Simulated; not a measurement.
Structure: LaSc3N4 as one 8-atom ordering (P3m1) on the wurtzite lattice (it has left that coordination), at its r2SCAN minimum. It is trigonal, P3m1 (No. 156); conventional cell a = 3.792 Å, c = 10.099 Å, 15.72 Å³ an atom. Sc is surrounded by 4 N at 2.06–2.20 Å; Sc is surrounded by 5 N at 2.11–2.38 Å; Sc is surrounded by 5 N at 2.08–2.41 Å; La is surrounded by 3 N at 2.27 Å; N is surrounded by 5 Sc at 2.06–2.38 Å; N is surrounded by 1 Sc at 2.11 Å and 3 La at 2.27 Å; N is surrounded by 4 Sc at 2.08–2.19 Å; N is surrounded by 4 Sc at 2.20–2.41 Å.

```
CELL_PARAMETERS angstrom
3.79175 0.00000 0.00000
-1.89588 3.28375 0.00000
0.00000 0.00000 10.09912
ATOMIC_POSITIONS crystal
Sc 0.33333 0.66667 0.01675
Sc 0.33333 0.66667 0.45566
Sc 0.66667 0.33333 0.23379
La 0.66667 0.33333 0.72320
N 0.33333 0.66667 0.22032
N 0.33333 0.66667 0.66491
N 0.66667 0.33333 0.44009
N 0.66667 0.33333 0.99528
```

4 runs of the program on this cell differ in the functional (and in the settings that go with it). Levels are in eV from each run's valence top; v1 is the last filled band, c1 the first empty one.

Run A, mean stress -0.9 GPa (compression positive):
```tsv
point	v2	v1	c1	c2
Γ	-1.73	-0.10	3.29	4.43
M	-0.44	0.00	3.19	4.09
K	-0.71	-0.41	3.03	3.46
A	-1.80	-0.74	3.62	4.41
L	-0.30	-0.05	3.38	4.07
H	-0.83	-0.08	3.09	3.17
```

Run B, mean stress -0.9 GPa (compression positive):
```tsv
point	v2	v1	c1	c2
Γ	-1.78	-0.10	3.97	5.16
M	-0.46	0.00	3.89	4.81
K	-0.72	-0.43	3.73	4.17
A	-1.84	-0.76	4.30	5.11
L	-0.31	-0.06	4.08	4.78
H	-0.84	-0.09	3.79	3.88
```

Run C, mean stress +1.2 GPa (compression positive):
```tsv
point	v2	v1	c1	c2
Γ	-1.44	-0.05	2.31	3.16
M	-0.41	0.00	2.28	2.94
K	-0.60	-0.42	2.05	2.50
A	-1.51	-0.68	2.59	3.34
L	-0.25	-0.04	2.45	2.98
H	-0.76	-0.07	2.12	2.18
```

Run D, mean stress 0.0 GPa (compression positive):
```tsv
point	v2	v1	c1	c2
Γ	-1.51	-0.09	2.65	3.52
M	-0.42	0.00	2.55	3.28
K	-0.64	-0.39	2.33	2.78
A	-1.60	-0.69	2.92	3.71
L	-0.28	-0.05	2.73	3.30
H	-0.79	-0.07	2.40	2.46
```

**Question.** Match the runs to PBE, r2SCAN, HSE06, PBE0.

**Answer.** A is HSE06, B is PBE0, C is PBE, D is r2SCAN. In order of the gap: PBE 2.05, r2SCAN 2.33, HSE06 3.03, PBE0 3.73 eV. The stress vanishes for r2SCAN, which relaxed the cell.

The calculation is spin-unpolarised, and the structure need not be a phase that has been made.

The runs are scalar-relativistic, without spin-orbit coupling.

The stress of a hybrid is loosely converged in these runs.

The meshes of the hybrids are coarse, so their gaps aren't converged to the digits shown.

Wall times with 8 atoms in the input: PBE band structure, 18 s; r2SCAN single point, 25 s; r2SCAN relaxation, 61 s; PBE relaxation, 1.8 min; HSE06 single point, 2.6 min; PBE0 single point, 2.7 min. They ran on 4 threads of Arm Neoverse V1. Launch command: `dft run input.yaml --threads 4 --pin off --max-ram 6451MiB --backend cpu --events-out ev --progress --plain --runs-dir out`. This isn't a like-for-like benchmark. The hosts were shared, and the program was a development build.
